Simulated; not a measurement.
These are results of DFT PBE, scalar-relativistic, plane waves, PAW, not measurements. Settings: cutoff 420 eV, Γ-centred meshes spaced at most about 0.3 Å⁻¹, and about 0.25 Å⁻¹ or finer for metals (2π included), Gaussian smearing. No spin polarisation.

Each guess is relaxed in cell and atoms at zero pressure, on a coarse mesh first where it starts far from rest and then on a converged one. The steps can't lower the symmetry of the start, but it can rise. Energies are static (0 K, no zero-point motion).

Two unrelaxed guesses for Rb4SrSn:

A.

```
Rb Sr Sn
1.0
     0.00000    4.69204    4.69204
     4.69204    0.00000    4.69204
     4.69204    4.69204    0.00000
Rb Sr Sn
4 1 1
Direct
  0.37534 0.37534 0.87397
  0.87397 0.37534 0.37534
  0.37534 0.87397 0.37534
  0.37534 0.37534 0.37534
  0.00000 0.00000 0.00000
  0.75000 0.75000 0.75000
```

B.

```
Rb Sr Sn
1.0
     7.04435    0.00000    0.00000
    -3.52218    6.10059    0.00000
     0.00000    0.00000    5.42587
Rb Sr Sn
4 1 1
Direct
  0.33333 0.66667 0.00000
  0.66046 0.83023 0.50000
  0.16977 0.83023 0.50000
  0.16977 0.33954 0.50000
  0.66667 0.33333 0.00000
  0.00000 0.00000 0.00000
```

Question: Do they relax into the same structure? If not, which is lower?

Answer: No. B ends lower, by 111 meV/atom. A: F-43m at 34.4 Å³/atom → F-43m at 58.8 Å³/atom; B: P-6m2 at 38.9 Å³/atom → P-6m2 at 60.2 Å³/atom. Counting all near atoms (those within 1.25 times the shortest distance at each site; a plus sign parts nearer from farther groups; a slash parts the counts of unlike sites), the end of A has Rb 6+6, Sr 16, Sn 16 and the end of B has Rb 8/6+6, Sr 6+12, Sn 6+6. End of A. Conventional cell: a = 11.216 Å. Rb has 6 Rb at 3.90–4.03 Å, 3 Sn at 4.64 Å and 3 Sr at 4.66 Å; Sr is surrounded by 12 Rb at 4.66 Å and 4 Sn at 4.86 Å; Sn has 12 Rb at 4.64 Å and 4 Sr at 4.86 Å. End of B. Conventional cell: a = 7.924 Å, c = 6.642 Å. Around Rb on a site of symmetry -6m2 lie 6 Rb at 4.13 Å, 3 Sr at 4.57 Å and 3 Sn at 4.57 Å; around Sr lie 3 Rb at 4.57 Å, 3 Sn at 4.57 Å and 12 Rb at 5.17 Å; around Sn lie 6 Rb at 3.94 Å, 3 Rb at 4.57 Å and 3 Sr at 4.57 Å; 1 more site not described.

Ends held by symmetry can be saddle points. Neither end is the lowest form computed: that has space group P6/mmm (No. 191) and lies 105 meV/atom below the better end. Even the lowest of the cells shown lies +0.18 eV/atom against the elements. Some candidate types were left out of the draw beforehand, so a known form may be missing.
